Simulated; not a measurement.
input.yaml

```yaml
crystal:
  lattice:
    - [2.1071951087, 0.0, 0.0]
    - [-1.0535975543, 1.8248844949, 0.0]
    - [0.0, 0.0, 6.882099225]
  atoms:
    - { symbol: C, position: [0.0, 0.0, 0.0] }
    - { symbol: C, position: [0.0, 0.0, 0.5] }
    - { symbol: C, position: [0.3333333333, 0.6666666667, 0.25] }
    - { symbol: C, position: [0.6666666667, 0.3333333333, 0.75] }
hamiltonian:
  xc: blyp
  pseudopotentials:
    kind: paw
    paw:
      C: "pseudopotentials/C.paw"
basis:
  ecutwfc: 420
  fft_grid_basis: typed
kpoints:
  mp_grid: { grid: [17, 17, 5], shift: [0, 0, 0] }
magnetization:
  spin_polarized: false
scf:
  occupations: { method: fermi_dirac, width: 0.1 }
relax:
  max_steps: 60
  f_tol: 0.01
  cell: {}
output:
  write_density: true
  write_potential: true
  elf: true
  volumetric_format: npy
```

Terminal output

```
Engine: dft, aarch64-unknown-linux-gnu
Pseudopotentials: kind: paw
Pseudopotential: C, paw, valence charge 4, recommended cutoff 420 eV (normal) 
Functional definition: BLYP
  parameter beta = 0.0042
  parameter a = 0.04918
  parameter b = 0.132
  parameter c = 0.2533
  parameter d = 0.349
  exchange = b88_x(beta = beta)
  correlation = lyp_c(a = a, b = b, c = c, d = d)
Crystal: 4 atoms, lattice volume = 26.464 Å³
Basis set: ecut = 420 eV, 527 PW (Γ), exchange–correlation on 30×30×96 points (8 copies of the dense FFT grid, shifted against one another)
Bands: 12, of which v1, the nominal top of the filled ones, is band 8 counted from 1 (7 counted from 0)
Symmetry: 24 space group operations
Space group: P63/mmc (ITA 194), of the structure as read, at distance tolerance 3.0e-5 Å
k-points: 99 of 1445
Non-local potential: C, projectors of the file, l = 0: 2, l = 1: 2, l = 2: 1
PAW form: soft (Blöchl's): semilocal exchange-correlation on the pseudo side does not see the compensation charge
PAW frozen core: C, regenerated for the run's functional, and the local potential with it (the file was generated under x = pbe(κ = 0.804, μ = 0.2195149727645171), c = pbe(β = 0.06672455060314922))
PAW one-centre angular grid: C, 110 points (default); XC on 64 Gauss nodes
Initial density: superposition of atomic densities (neutral atoms: chi_scale 0, normalization atom), corrected by the library's trained network
Initial wavefunctions: pseudopotential atomic-orbital guess
Functional: x = b88, c = lyp
SCF iter   1: F=—  HF=-987.658003 eV  |F-HF|=—  |Δ(HF+E_count)|=         —  Δρ=2.18e-2  dr2=9.42e-2  ethr=1.77e-3  ⟨swp⟩=5.1  Hψ=13835  notcnv=0  defer=2
automatic band count: the SCF goes on with 16 bands, as 12 were too few: the levels above may hold too much charge
SCF iter   2: F=—  HF=-987.639211 eV  |F-HF|=—  |Δ(HF+E_count)|=   1.88e-2  Δρ=1.32e-2  dr2=3.94e-2  ethr=5.89e-4  ⟨swp⟩=1.2  Hψ=2407  notcnv=0  defer=9
SCF iter   3: F=—  HF=-987.628688 eV  |F-HF|=—  |Δ(HF+E_count)|=   1.05e-2  Δρ=8.56e-4  dr2=1.48e-4  ethr=2.46e-4  ⟨swp⟩=2.8  Hψ=2749  notcnv=0  defer=9
SCF iter   4: F=—  HF=-987.628732 eV  |F-HF|=—  |Δ(HF+E_count)|=   4.37e-5  Δρ=1.23e-4  dr2=2.70e-6  ethr=9.28e-7  ⟨swp⟩=2.2  Hψ=2189  notcnv=0  defer=9
...
Step failed. What follows is not a result of the run: it is the report of the last solve that finished, which converged after 4 SCF iterations.
Free energy (F): -990.638582 eV
Harris-Foulkes:  -990.638582 eV  (|F-HF|=1.25e-12)
Internal energy: -990.589106 eV  (E = F + TS)
E sigma→0 (E₀):  -990.613844 eV
Entropy (-TS):   -0.049476 eV (-12.369 meV/atom)
Fermi energy:    3.518700 eV
--- Per-component energies (eV) ---
  E_band       = -69.275354
  E_kinetic    = 329.522429
  E_local      = -917.838684  (includes V_loc(G=0)·N_el)
  E_nonlocal   = 114.120576
  E_hartree    = 324.846314
  E_xc         = -181.596404
  E_vxc        = -223.684415  (∫ρ·V_xc dr)
  E_paw        = -398.648176  (= ΣΔE_a)
  E_vpaw       = -21.087865  (= ΣTr[D̂ρ^β])
  E_aug_tail   = 0.000023  (compensation charges beyond the density's cutoff)
  E_ewald      = -261.001802
  E_core_change = 0.006618  (= ΣΔE_core)
  E_smearing   = -0.049476  (= −TS)
  E_closure    = -0.000000  (closes the sum)
  Σ components = -990.638582   (vs F -990.638582, Δ=0.00e0)
--- Forces (eV/Å), atoms counted from 1 ---
  atom   1  C      0.00000000    -0.00000000     0.00000000
  atom   2  C     -0.00000000     0.00000000     0.00000000
  atom   3  C     -0.00000000     0.00000000    -0.00000000
  atom   4  C      0.00000000    -0.00000000     0.00000000
  max |Σ_I F_I| component: 2.82e-21 eV/Å
--- Stress (GPa, compression-positive) ---
       -0.531420      -0.000000       0.000000
       -0.000000      -0.531420      -0.000000
        0.000000      -0.000000      -0.502083
  P = ⅓ Tr σ = -0.5216 GPa (-5.216 kbar)
--- Band table (eV; the first three rows and the last of 99) ---
  k-point 0: bands = ["-15.5105", "-15.5050", "-15.5049", "-15.4994", "-3.4449", "-3.3279", "-3.3277", "-3.2039", "6.8557", "7.8077", "7.8088", "9.5173", "12.0652", "14.8067", "14.8089", "17.4530"]
  k-point 1: bands = ["-15.5102", "-15.5067", "-15.5032", "-15.4996", "-3.4395", "-3.3646", "-3.2902", "-3.2101", "6.8960", "7.4785", "8.1901", "9.3704", "12.2544", "14.0625", "15.5619", "17.3986"]
  k-point 2: bands = ["-15.5094", "-15.5082", "-15.5017", "-15.5004", "-3.4234", "-3.3978", "-3.2556", "-3.2281", "7.0157", "7.2117", "8.6059", "9.0228", "12.7289", "13.3559", "16.2887", "16.9309"]
  k-point 98: bands = ["-2.2196", "-2.2194", "-2.2191", "-2.2191", "-0.5066", "-0.5065", "-0.5063", "-0.5063", "2.9697", "2.9698", "2.9703", "2.9704", "7.5085", "7.5096", "7.5156", "7.5167"]
End of that report.
Error: variable-cell relaxation did not converge after 60 `relax_step` rows, as none of its last 8 fresh-basis SCF(s) at a relaxed cell met both thresholds with a finite energy. The last misses `relax.cell.stress_tol`: largest allowed force component 1.45e-20 eV/Å (`relax.f_tol` 1.00e-2 eV/Å), stress off the target on the free part of the cell 2.64e-1 GPa (`relax.cell.stress_tol` 5.00e-2 GPa), F+E_penalty+E_count -990.64158555 eV. The closest is row 57, whose structure comes with this error. Larger ratio of force or stress to its threshold at each such SCF whose figures are numbers: 808.180, 185.275, 46.113, 20.515, 11.846, 8.441, 6.573, 5.288. The dense FFT grid had 15×15×48 points at the cell where the steps before the first such SCF started and, at each such SCF in turn, 15×15×72, 15×15×90, 15×15×96, 15×15×108, 15×15×120, 15×15×120, 15×15×120, 15×15×125, so 6 of them had another grid than the one listed just before. After the last such SCF `relax.max_steps` ran out. If the threshold ratios fall while the rows' cell is stable, continue in a new run from this error's structure with a larger `relax.max_steps`. Ratios that fall only as the cell collapses won't converge, and for ratios that don't fall see `relax.cell`. Where this run's directory can be resumed (`checkpoint.write`), a resume goes on for up to `relax.max_steps` more
  cell:  # Å, volume = 52.3472 Å³
    - [1.8039375992885929, -2.471304271097077e-11, -8.452463489957792e-32]
    - [-0.9019687996228943, 1.562255787838191, 2.2025482707504038e-33]
    - [-2.77243526141872e-31, -1.5122374153193022e-31, 18.574622108201993]
  atoms:
    - { symbol: C, position: [3.235767422688676e-33, -1.389047744318351e-33, -4.182764453010203e-34] }
    - { symbol: C, position: [5.885525611694722e-34, -1.2917213873897273e-33, 0.4999999999999999] }
    - { symbol: C, position: [0.3333333333333332, 0.6666666666666666, 0.24999999999999994] }
    - { symbol: C, position: [0.6666666666666666, 0.3333333333333332, 0.7499999999999999] }
```

No converged result was reached.

The BLYP relaxation behind this (4 atoms in its input) lasted 81 s of wall time on 2 threads of Arm Neoverse V1. The host was shared, and the program was a development build.
